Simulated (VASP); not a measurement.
# Ta₈H: nudged elastic band

Ta₈H, defect, 9 atoms in the cell. PBE, nudged elastic band; PAW potentials Ta_pv, H (PBE set).

Path: an interstitial H atom hops to the next site of its kind; Moving images: 3.

## Input

INCAR.step1:
```
ALGO = Normal
EDIFF = 1E-6
EDIFFG = -0.02
ENCUT = 400
IBRION = 2
ISIF = 2
ISMEAR = 1
KPAR = 6
LASPH = T
LCHARG = F
LREAL = F
LWAVE = F
NELM = 100
NSW = 100
POTIM = 0.5
PREC = Normal
SIGMA = 0.1
```

INCAR.step3:
```
ALGO = Normal
EDIFF = 1E-6
EDIFFG = -0.05
ENCUT = 400
IBRION = 1
IMAGES = 3
ISMEAR = 1
KPAR = 2
LASPH = T
LCHARG = F
LREAL = F
LWAVE = F
NELM = 100
NSW = 200
POTIM = 0.3
PREC = Normal
SIGMA = 0.1
SPRING = -5
```

KPOINTS:
```
Automatic mesh
0
Gamma
  5 5 5
  0 0 0
```

00/POSCAR:
```
Ta8H
1.0
   -3.3025600000      3.3025600000      3.3025600000
    3.3025600000     -3.3025600000      3.3025600000
    3.3025600000      3.3025600000     -3.3025600000
Ta H
8 1
Direct
    0.9968098095      0.9908714408      0.9876812503
    0.9940616313      0.9908714408      0.5031901905
    0.9985180834      0.5013124100      0.9972056734
    0.9968098095      0.5091285592      0.5059383687
    0.4958932634      0.9986875900      0.9972056734
    0.5027943266      0.9986875900      0.5014819166
    0.5027943266      0.5013124100      0.0041067366
    0.5123187497      0.5091285592      0.5031901905
    0.1250000000      0.2500000000      0.3750000000
```

01/POSCAR:
```
Ta8H
1.0
   -3.3025600000      3.3025600000      3.3025600000
    3.3025600000     -3.3025600000      3.3025600000
    3.3025600000      3.3025600000     -3.3025600000
Ta H
8 1
Direct
    0.9966410494      0.9861863883      0.9915145663
    0.9951802854      0.9889611728      0.5062190975
    0.9973949493      0.4982887301      0.9991062342
    0.9966410494      0.5051264831      0.5104546610
    0.4958480653      0.9948014933      1.0010465745
    0.5027281943      0.9965808106      0.5049107193
    0.5027281944      0.4978174750      0.0061473838
    0.5128568630      0.5044680892      0.5083887713
    0.1249813495      0.2777693575      0.3472119920
```

02/POSCAR:
```
Ta8H
1.0
   -3.3025600000      3.3025600000      3.3025600000
    3.3025600000     -3.3025600000      3.3025600000
    3.3025600000      3.3025600000     -3.3025600000
Ta H
8 1
Direct
    0.9965619730      0.9817236430      0.9955782055
    0.9962832957      0.9870968041      0.5091864715
    0.9962919462      0.4953218955      1.0009700708
    0.9965619730      0.5009837676      0.5148383300
    0.4958309075      0.9909970250      1.0048338845
    0.5027035375      0.9942525452      0.5082850427
    0.5027035375      0.4944184948      0.0084509924
    0.5131119112      0.4996666709      0.5134452515
    0.1249509184      0.3055391607      0.3194117577
```

03/POSCAR:
```
Ta8H
1.0
   -3.3025600000      3.3025600000      3.3025600000
    3.3025600000     -3.3025600000      3.3025600000
    3.3025600000      3.3025600000     -3.3025600000
Ta H
8 1
Direct
    0.9966409684      0.9776256976      1.0000753336
    0.9973949535      0.9852175784      0.5121773902
    0.9951805079      0.4923304232      1.0028500696
    0.9966409684      0.4965656348      0.5190152708
    0.4958483225      0.9871579827      1.0086903424
    0.5027280324      0.9922574082      0.5117062151
    0.5027280323      0.4910218173      0.0104706241
    0.5128568653      0.4945002639      0.5183565989
    0.1249813492      0.3333231939      0.2916581553
```

04/POSCAR:
```
Ta8H
1.0
   -3.3025600000      3.3025600000      3.3025600000
    3.3025600000     -3.3025600000      3.3025600000
    3.3025600000      3.3025600000     -3.3025600000
Ta H
8 1
Direct
    0.9968096467      0.9737923573      1.0047604884
    0.9985182188      0.9833171114      0.5152011074
    0.9940619528      0.4893014644      1.0047604884
    0.9968096467      0.4920491583      0.5230172894
    0.4958937818      0.9833171114      1.0125766704
    0.5027939997      0.9902173293      0.5152011074
    0.5027939997      0.4875928923      0.0125766704
    0.5123187538      0.4893014644      0.5230172894
    0.1250000000      0.3611111111      0.2638888889
```

POSCAR.step1:
```
Ta8H
1.0
   -3.3025600000      3.3025600000      3.3025600000
    3.3025600000     -3.3025600000      3.3025600000
    3.3025600000      3.3025600000     -3.3025600000
Ta H
8 1
Direct
    0.0000000000      0.0000000000      0.0000000000
    0.0000000000      0.0000000000      0.5000000000
    0.0000000000      0.5000000000      0.0000000000
    0.0000000000      0.5000000000      0.5000000000
    0.5000000000      0.0000000000      0.0000000000
    0.5000000000      0.0000000000      0.5000000000
    0.5000000000      0.5000000000      0.0000000000
    0.5000000000      0.5000000000      0.5000000000
    0.1250000000      0.2500000000      0.3750000000
```

POSCAR.step2:
```
Ta8H
1.0
   -3.3025600000      3.3025600000      3.3025600000
    3.3025600000     -3.3025600000      3.3025600000
    3.3025600000      3.3025600000     -3.3025600000
Ta H
8 1
Direct
    0.0000000000      0.0000000000      0.0000000000
    0.0000000000      0.0000000000      0.5000000000
    0.0000000000      0.5000000000      0.0000000000
    0.0000000000      0.5000000000      0.5000000000
    0.5000000000      0.0000000000      0.0000000000
    0.5000000000      0.0000000000      0.5000000000
    0.5000000000      0.5000000000      0.0000000000
    0.5000000000      0.5000000000      0.5000000000
    0.1250000000      0.3750000000      0.2500000000
```

Commands (each step's output is kept before the next begins):
```
cat potpaw_PBE.64/Ta_pv/POTCAR potpaw_PBE.64/H/POTCAR > POTCAR
cp INCAR.step1 INCAR
cp POSCAR.step1 POSCAR
mpirun -np 6 vasp_std > vasp.out
cp POSCAR.step2 POSCAR
mpirun -np 6 vasp_std > vasp.out
# 00 and 04 hold the relaxed ends, the second shifted as a whole so that the mean position stays; the images between are interpolated (pair-distance (IDPP))
cp INCAR.step3 INCAR
mpirun -np 6 vasp_std > vasp.out
```

## Result

- Barrier (eV): 0.192
- Barrier of the reverse step (eV): 0.192
- Energy of the second end over the first (eV): 0.000
- Top of the path (share of its length): 0.50
- Length of the path (Å): 1.17
- Steps of the band: 7
- Ionic steps, all stages: 21
- Electronic steps, all stages: 249

Energy along the relaxed band:

| Image | Distance along the path (Å) | Energy above the first end (eV) | Slope along the path (eV/Å) | Largest force across the path (eV/Å) |
|---|---|---|---|---|
| 0 | 0.000 | 0.000 | relaxed end |  |
| 1 | 0.293 | 0.095 | 0.526 | 0.044 |
| 2 | 0.583 | 0.192 | 0.000 | 0.022 |
| 3 | 0.873 | 0.095 | -0.526 | 0.045 |
| 4 | 1.166 | 0.000 | relaxed end |  |

The two ends have the same energy within 0.01 eV.

Limits: the cell holds 9 atoms, so the vacancy or interstitial meets its own images and the barrier isn't that of a lone defect.

VASP 6.6.1 took 458 s on 6 cores (Intel Xeon Platinum 8259CL @ 2.50GHz (Skylake/Cascade Lake)), a shared host.
